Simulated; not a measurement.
Level of theory: DFT PBE, scalar-relativistic, plane waves, PAW. All cells share a 420 eV cutoff and Γ-centred k meshes spaced at most about 0.3 Å⁻¹ (about 0.25 or finer for metals, 2π included). No spin polarisation in the final relaxations.

These are static total energies at zero pressure. All come from trial cells, and lower structures may exist.

Question: Which of these relaxed structures of LuBr3 is the lowest in energy?
A.

Space group Pm-3m (No. 221). a = 4.684 Å, b = 4.684 Å, c = 4.684 Å, α = 90.00°, β = 90.00°, γ = 90.00°
| atom | site | symmetry | x | y | z |
| --- | --- | --- | --- | --- | --- |
| Lu | 1a | m-3m | 0.0000 | 0.0000 | 0.0000 |
| Br | 3c | 4/mm.m | 0.0000 | 0.5000 | 0.5000 |

B.

Space group Fm-3m (No. 225). a = 7.328 Å, b = 7.328 Å, c = 7.328 Å, α = 90.00°, β = 90.00°, γ = 90.00°
| atom | site | symmetry | x | y | z |
| --- | --- | --- | --- | --- | --- |
| Lu | 4a | m-3m | 0.0000 | 0.0000 | 0.0000 |
| Br | 4b | m-3m | 0.5000 | 0.0000 | 0.0000 |
| Br | 8c | -43m | 0.2500 | 0.7500 | 0.7500 |

C.

Space group P4/mmm (No. 123). a = 3.619 Å, b = 3.619 Å, c = 7.784 Å, α = 90.00°, β = 90.00°, γ = 90.00°
```
atom  site  symmetry       x       y       z
  Lu    1a     4/mmm  0.0000  0.0000  0.0000
  Br    2h       4mm  0.5000  0.5000  0.7960
  Br    1b     4/mmm  0.0000  0.0000  0.5000
```

Answer: B. It has the BiF3 (D0_3) type, space group Fm-3m (No. 225); the next, C, with space group P4/mmm (No. 123), lies 20 meV/atom higher. Counting Br atoms around Lu (those within 1.25 times the shortest such distance or 1.15 times the sum of covalent radii, 1.27 where that leaves under three; a plus sign parts nearer from farther groups), the lowest has Lu 8+6 and the next has Lu 8.

Cells relaxed within their symmetry can be saddle points. Some candidate types were left out of the draw beforehand, so a known form may be missing.

Run times: 3 of the runs behind this (PBE cell relaxation; inputs of 4 atoms) took 27 s to 9.3 min of wall time each, on one thread of Intel Xeon at 2.5 GHz (Skylake/Cascade Lake). Launch command: `dft run input.yaml --threads 1 --pin off --max-ram 2560MiB --backend cpu --events-out ev --progress --plain --runs-dir out`. The hosts were shared with other jobs. The program was a development build.
